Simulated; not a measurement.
# Two self-consistent states of CuF2

Aim: solve CuF2 (a cell strained and shaken away from equilibrium) from each of its saved states, at one geometry and mesh, and see which is lowest and how they differ.

Computed, not measured: unnamed code, DFT, r2SCAN, with U_eff = 4.96 eV on Cu d, plane waves, PAW.

### Step 1. The structure

Cell: a = 3.499 Å, b = 4.422 Å, c = 4.690 Å, α = 86.57°, β = 79.82°, γ = 92.95°. First neighbours, in Å: Cu1: 4 F at 1.71 to 2.21; Cu2: 5 F at 1.65 to 2.14; F3: 3 Cu at 2.00 to 2.21; F4: 2 Cu at 1.65 to 1.71; F5: 2 Cu at 1.89 to 1.96; F6: 2 Cu at 1.89 to 2.14.

Structure file:

```
Cu F
1.0
     3.49664   -0.08785    0.09732
    -0.12130    4.41815    0.15303
     0.70410    0.13946    4.63447
Cu F
2 4
Direct
  0.98359 0.98213 0.01289
  0.40720 0.50770 0.46727
  0.93637 0.33027 0.33557
  0.58634 0.78137 0.21701
  0.00204 0.71176 0.71523
  0.45606 0.14883 0.78328
```

The states: A, Cu1 up, Cu2 up (collinear spin); B, Cu1 down, Cu2 up (collinear spin). Each run reads its own saved solution as saved_state.

### Step 2. Run from state A

input.yaml reads:

```yaml
crystal:
  lattice:
    - [3.496636, -0.087846, 0.097316]
    - [-0.121296, 4.418153, 0.153029]
    - [0.704102, 0.139463, 4.634469]
  atoms:
    - { symbol: Cu, position: [0.983591, 0.982134, 0.012885], spin: 1.0 }
    - { symbol: Cu, position: [0.407202, 0.507703, 0.467272], spin: 1.0 }
    - { symbol: F, position: [0.936372, 0.330268, 0.33557] }
    - { symbol: F, position: [0.586343, 0.781368, 0.217014] }
    - { symbol: F, position: [0.00204, 0.711755, 0.715233] }
    - { symbol: F, position: [0.456058, 0.148827, 0.783279] }
kpoints:
  mp_grid: { grid: [5, 4, 4], shift: [0.0, 0.5, 0.5] }
magnetization:
  spin_polarized: true
scf:
  occupations: { method: fermi_dirac }
  lower_state_search: "off"
  max_iter: 200
hamiltonian:
  pseudopotentials: { kind: paw }
  xc: r2scan
  hubbard: { projectors: atomic, sites: [{ species: Cu, l: d, u_eff: 4.96 }] }
basis:
  ecutwfc: 500
  fft_grid_basis: typed
output:
  forces: true
  stress: true
  eigenvalues: true
  bader: true
  populations: true
  elf: true
  write_potential: true
  volumetric_format: npy
  dos:
    e_range: [-12, 8]
    de: 0.05
    projected: { site_lists: { Cu: [Cu], F: [F] } }
checkpoint:
  read: saved_state
```

Command:

```
> dft run input.yaml --threads 1 --pin off --max-ram 2560MiB --backend cpu --events-out ev --progress --plain --runs-dir out
```

### Step 4. State B: the run

input.yaml: that of step 2 with these lines changed.

```diff
@@ -6,4 +6,4 @@
   atoms:
-    - { symbol: Cu, position: [0.983591, 0.982134, 0.012885], spin: 1.0 }
-    - { symbol: Cu, position: [0.407202, 0.507703, 0.467272], spin: 1.0 }
+    - { symbol: Cu, position: [0.983591, 0.982134, 0.012885] }
+    - { symbol: Cu, position: [0.407202, 0.507703, 0.467272] }
     - { symbol: F, position: [0.936372, 0.330268, 0.33557] }
```

(Steps that only read results are left out.)

Q: Predict the outcome of this session. Wanted: for each run, free energy; largest site moment; size of the net moment; gap; pressure; largest force.

As calculated:

| state | free energy (meV/atom) | largest site moment (μB) | size of the net moment (μB/cell) | gap (eV) | pressure (GPa) | largest force (eV/Å) | SCF cycles |
| --- | --- | --- | --- | --- | --- | --- | --- |
| A | 12.1 | 0.79 | 2.00 | 2.47 | 8.7 | 6.25 | 11 |
| B | 0.0 | 0.76 | 0.00 | 2.73 | 8.2 | 6.15 | 10 |

State B lies lowest, 12.1 meV per atom under state A. The atoms are far from rest (forces to 6.2 eV/Å), so order and character hold for this geometry alone. Every run converged, so convergence alone does not show that a state is the lowest.

Cost: of two timed runs behind this (inputs of 6 atoms), the shorter needed 85 s of wall time and the longer 1.8 min, on one thread (processor not recorded). The program was a development build.
